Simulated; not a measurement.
input.yaml

```yaml
crystal:
  lattice:
    - [0.0, 1.7596893266, 1.7596893266]
    - [1.7596893266, 0.0, 1.7596893266]
    - [1.7596893266, 1.7596893266, 0.0]
  atoms:
    - { symbol: Ni, position: [0.0, 0.0, 0.0], spin: 0.672 }
hamiltonian:
  xc: pbe
  pseudopotentials:
    kind: paw
    paw:
      Ni: "pseudopotentials/Ni.paw"
basis:
  ecutwfc: 420
  fft_grid_basis: typed
kpoints:
  mp_grid: { grid: [15, 15, 15], shift: [0, 0, 0] }
magnetization:
  spin_polarized: true
scf:
  occupations: { method: fermi_dirac, width: 0.2 }
  lower_state_search: "off"
output:
  stress: true
```

Output

```
Engine: dft, x86_64-unknown-linux-gnu
Pseudopotentials: kind: paw
Pseudopotential: Ni, paw, valence charge 18, recommended cutoff 420 eV (normal) 
Functional definition: PBE
  parameter kappa = 0.804
  parameter beta = 0.06672455060314922
  exchange = pbe_x(kappa = kappa, mu = beta*pi^2/3)
  correlation = pbe_c(beta = beta)
Crystal: 1 atoms, lattice volume = 10.898 Å³
Basis set: ecut = 420 eV, 181 PW (Γ)
Bands: 14, of which v1, the nominal top of the filled ones, is band 9 counted from 1 (8 counted from 0)
Symmetry: 48 space group operations
Space group: Fm-3m (ITA 225), of the structure as read, at distance tolerance 2.2e-5 Å
Magnetic group: BNS 225.116 (UNI 1618), of the structure as read, at distance tolerance 2.2e-5 Å
k-points: 120 of 3375
Non-local potential: Ni, projectors of the file, l = 0: 3, l = 1: 2, l = 2: 3, l = 3: 1
PAW form: soft (Blöchl's): semilocal exchange-correlation on the pseudo side does not see the compensation charge
PAW one-centre angular grid: Ni, 590 points (default); XC on 64 Gauss nodes
Initial density: superposition of atomic densities (chi_scale 0.1, normalization cell)
Starting moments: Σ|m| = 0.672 μB on 1 of 1 site
Initial wavefunctions: pseudopotential atomic-orbital guess
Functional: x = pbe(κ = 0.804, μ = 0.2195149727645171), c = pbe(β = 0.06672455060314922)
iter 1 solved again at ethr=2.86e-4 eV; its pass at ethr=3.10e-3 eV (dr2=5.14e-2 eV) is discarded
SCF iter   1: F=—  HF=-5839.817731 eV  |F-HF|=—  |Δ(HF+E_count)|=         —  Δρ=2.12e-2 (↑1.51e-2 ↓2.12e-2)  dr2=5.03e-2  dr2_m=5.97e-3  M=0.529 μB ∫|m|=0.553 μB  β_m=0.30  ethr=2.86e-4  ⟨swp⟩=1.0  Hψ=22077  notcnv=0
SCF iter   2: F=—  HF=-5839.820474 eV  |F-HF|=—  |Δ(HF+E_count)|=   2.74e-3  Δρ=8.89e-3 (↑6.17e-3 ↓8.89e-3)  dr2=2.11e-3  dr2_m=2.96e-3  M=0.527 μB ∫|m|=0.559 μB  β_m=0.30  ethr=2.79e-4  ⟨swp⟩=2.5  Hψ=5478  notcnv=0
SCF iter   3: F=—  HF=-5839.822659 eV  |F-HF|=—  |Δ(HF+E_count)|=   2.19e-3  Δρ=9.15e-3 (↑5.79e-3 ↓9.15e-3)  dr2=6.02e-3  dr2_m=1.88e-3  M=0.518 μB ∫|m|=0.557 μB  β_m=0.30  ethr=1.17e-5  ⟨swp⟩=2.3  Hψ=5642  notcnv=0
SCF iter   4: F=—  HF=-5839.825525 eV  |F-HF|=—  |Δ(HF+E_count)|=   2.87e-3  Δρ=3.68e-3 (↑3.16e-3 ↓3.68e-3)  dr2=1.91e-4  dr2_m=1.10e-3  M=0.513 μB ∫|m|=0.558 μB  β_m=0.30  ethr=1.17e-5  ⟨swp⟩=2.1  Hψ=5726  notcnv=0
SCF iter   5: F=—  HF=-5839.826530 eV  |F-HF|=—  |Δ(HF+E_count)|=   1.01e-3  Δρ=2.90e-3 (↑2.35e-3 ↓2.90e-3)  dr2=1.45e-4  dr2_m=6.38e-4  M=0.509 μB ∫|m|=0.558 μB  β_m=0.30  ethr=1.06e-6  ⟨swp⟩=1.3  Hψ=3541  notcnv=0
SCF iter   6: F=—  HF=-5839.827106 eV  |F-HF|=—  |Δ(HF+E_count)|=   5.76e-4  Δρ=1.96e-3 (↑1.87e-3 ↓1.96e-3)  dr2=3.26e-6  dr2_m=3.65e-4  M=0.507 μB ∫|m|=0.559 μB  β_m=0.30  ethr=8.07e-7  ⟨swp⟩=1.4  Hψ=3524  notcnv=0
Mixer restart at iter 6: flushing history
spin-set hold released at iteration 6 (site moments contracting): the magnetisation degrees of freedom join the quasi-Newton model from the next iteration; the mixer history was flushed
SCF iter   7: F=—  HF=-5839.827423 eV  |F-HF|=—  |Δ(HF+E_count)|=   3.17e-4  Δρ=1.49e-3 (↑1.42e-3 ↓1.49e-3)  dr2=6.98e-7  dr2_m=2.11e-4  M=0.505 μB ∫|m|=0.560 μB  β_m=0.65  ethr=1.81e-8  ⟨swp⟩=2.4  Hψ=5750  notcnv=0
SCF iter   8: F=—  HF=-5839.827883 eV  |F-HF|=—  |Δ(HF+E_count)|=   4.60e-4  Δρ=4.34e-4 (↑4.34e-4 ↓3.37e-4)  dr2=2.69e-5  dr2_m=3.22e-6  M=0.499 μB ∫|m|=0.562 μB  β_m=0.60  ethr=3.88e-9  ⟨swp⟩=3.3  Hψ=7140  notcnv=0
SCF iter   9: F=—  HF=-5839.827883 eV  |F-HF|=—  |Δ(HF+E_count)|=   2.14e-7  Δρ=4.03e-4 (↑1.13e-4 ↓4.03e-4)  dr2=1.25e-5  dr2_m=3.05e-6  M=0.499 μB ∫|m|=0.563 μB  β_m=0.61  ethr=3.88e-9  ⟨swp⟩=2.5  Hψ=6216  notcnv=0
SCF iter  10: F=—  HF=-5839.827884 eV  |F-HF|=—  |Δ(HF+E_count)|=   8.98e-7  Δρ=2.31e-4 (↑4.78e-5 ↓2.31e-4)  dr2=1.81e-6  dr2_m=1.92e-6  M=0.500 μB ∫|m|=0.564 μB  β_m=0.80  ethr=3.88e-9  ⟨swp⟩=2.1  Hψ=5502  notcnv=0
SCF iter  11: F=—  HF=-5839.827885 eV  |F-HF|=—  |Δ(HF+E_count)|=   1.44e-6  Δρ=1.23e-4 (↑3.59e-5 ↓1.23e-4)  dr2=4.65e-7  dr2_m=6.19e-7  M=0.501 μB ∫|m|=0.565 μB  β_m=0.90  ethr=3.88e-9  ⟨swp⟩=2.2  Hψ=4502  notcnv=0
iter 12 did not close the SCF: its close was put off for a magnetic moment that had not settled (scf_convergence_deferred on its scf_iter line)
SCF iter  12: F=-5839.827886 eV  HF=-5839.827886 eV  |F-HF|=6.36e-9  |Δ(HF+E_count)|=   2.05e-7  Δρ=1.92e-5 (↑1.47e-5 ↓1.92e-5)  dr2=1.32e-9  dr2_m=2.86e-8  M=0.502 μB ∫|m|=0.566 μB  β_m=0.95  ethr=5.56e-10  ⟨swp⟩=3.0  Hψ=11777  notcnv=0
SCF iter  13: F=-5839.827886 eV  HF=-5839.827886 eV  |F-HF|=5.46e-12  |Δ(HF+E_count)|=   1.84e-8  Δρ=2.41e-6 (↑9.42e-7 ↓2.41e-6)  dr2=1.27e-10  dr2_m=2.73e-10  M=0.502 μB ∫|m|=0.567 μB  ethr=7.32e-12  ⟨swp⟩=1.6  Hψ=10177  notcnv=0
SCF 1 converged in 13 iterations: F = -5839.827886 eV  dr2 = 1.27e-10
SCF converged after 13 iterations
Magnetization: 0.5018 μB (9.2509 up, 8.7491 down)
Absolute magnetization: 0.5671 μB (∫|ρ↑−ρ↓|, with the PAW one-centre terms)
Spin contamination: 0.0042 ħ² per cell (⟨S²⟩ above its minimum at these occupations)
Per-site moments (μB) at R_I (Å): [(0.5299857165252415, 1.0265378108868708)]
Free energy (F): -5839.827886 eV
Harris-Foulkes:  -5839.827886 eV  (|F-HF|=5.46e-12)
Internal energy: -5839.613544 eV  (E = F + TS)
E sigma→0 (E₀):  -5839.720715 eV
Entropy (-TS):   -0.214341 eV (-214.341 meV/atom)
Fermi energy:    18.120148 eV
--- Per-component energies (eV) ---
  E_band       = -284.608305
  E_kinetic    = 282.092435
  E_local      = -3440.016268  (includes V_loc(G=0)·N_el)
  E_nonlocal   = 635.706484
  E_hartree    = 1436.017594
  E_xc         = -84.770830
  E_vxc        = -109.311061  (∫ρ·V_xc dr)
  E_paw        = -1629.668779  (= ΣΔE_a)
  E_vpaw       = -525.116532  (= ΣTr[D̂ρ^β])
  E_aug_tail   = 0.000588  (compensation charges beyond the density's cutoff)
  E_ewald      = -3038.974768
  E_smearing   = -0.214341  (= −TS)
  E_closure    = 0.000000  (closes the sum)
  Σ components = -5839.827886   (vs F -5839.827886, Δ=0.00e0)
--- Stress (GPa, compression-positive) ---
        0.997013      -0.000000      -0.000000
       -0.000000       0.997013      -0.000000
        0.000000       0.000000       0.997013
  P = ⅓ Tr σ = 0.9970 GPa (9.970 kbar)
```

Launched by

```sh
dft run input.yaml --threads 1 --pin off --max-ram 3584MiB --backend cpu --events-out ev --progress --plain --runs-dir out
```

On 1 thread of Intel(R) Xeon(R) Platinum 8259CL CPU @ 2.50GHz (Skylake/Cascade Lake) (shared host) this took about 5.2 s of wall time and 5.2 s of CPU time.
